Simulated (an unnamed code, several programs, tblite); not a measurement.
Energy against volume for LaBi built on the h-MgO prototype, at fixed shape and fractional coordinates, computed by several methods (PBE and r2SCAN, where shown, with plane waves in the unnamed code); the cell shown is that of r2SCAN. With free coordinates or axes held, a curve is too stiff, and on another method's shape its minimum isn't the method's own volume. It is hexagonal, P6_3/mmc (No. 194); conventional cell a = 5.640 Å, c = 6.594 Å, 45.41 Å³ an atom. La has 5 Bi at 3.26–3.30 Å; Bi has 5 La at 3.26–3.30 Å. No spin polarisation and no zero-point or thermal motion; the cell was built from a prototype and may be hypothetical. Energies count from each curve's lowest point; fits are third-order Birch-Murnaghan.

```cif
data_structure
_symmetry_space_group_name_H-M 'P6_3/mmc'
_symmetry_Int_Tables_number 194
_cell_length_a 5.6397
_cell_length_b 5.6397
_cell_length_c 6.5938
_cell_angle_alpha 90.000
_cell_angle_beta 90.000
_cell_angle_gamma 120.000
_cell_volume 181.63
loop_
_atom_site_label
_atom_site_type_symbol
_atom_site_symmetry_multiplicity
_atom_site_Wyckoff_symbol
_atom_site_fract_x
_atom_site_fract_y
_atom_site_fract_z
_atom_site_occupancy
La1 La 2 c 0.33333 0.66667 0.25000 1
Bi1 Bi 2 d 0.66667 0.33333 0.25000 1
```

r2SCAN, on the shape of its own relaxed cell:
```tsv
V (Å³/atom)	E (meV/atom)
42.683	21.98
44.045	5.22
45.407	0.00
46.769	4.71
48.132	17.93
```
V₀ = 45.41 Å³ an atom and B₀ = 39 GPa.

Question: PBE, on the shape of its own relaxed cell, gives
```
V (Å³/atom)  E (meV/atom)
     42.934         20.27
     44.304          4.72
     45.674          0.00
     47.044          4.49
     48.415         16.83
```
What equilibrium volume and bulk modulus follow?

Answer: V₀ = 45.65 Å³ an atom and B₀ = 36 GPa.

light PBE (260 eV, its own mesh), on the shape of the cell shown:

| V (Å³/atom) | E (meV/atom) |
| --- | --- |
| 41.775 | 48.72 |
| 43.591 | 22.38 |
| 45.407 | 0.00 |
| 47.223 | 1.25 |
| 49.040 | 37.07 |
| 50.856 | 64.68 |

The points scatter about a smooth fit, as a low cutoff and a light mesh can make them, so no fit is quoted.

GFN1-xTB (tblite), on the shape of the cell shown, as a cluster of 32 atoms at the zone centre:
```
V (Å³/atom)  E (meV/atom)
     39.958        201.65
     42.683        115.19
     45.407         57.03
     48.132         18.91
     50.856          0.00
```
The lowest point is an end point, so the minimum isn't bracketed.

Wall-clock times, where recorded: PBE single point in the unnamed code (11 runs, 4 atoms), 1.2 to 5.9 s each on 2 threads; r2SCAN single point in the unnamed code (5 runs, 4 atoms), 10 to 13 s each on 2 threads. They ran on Intel Xeon Platinum 8259CL (Skylake/Cascade Lake). Each time covers all that its run computed. The hosts were shared, and the unnamed code was a development build.
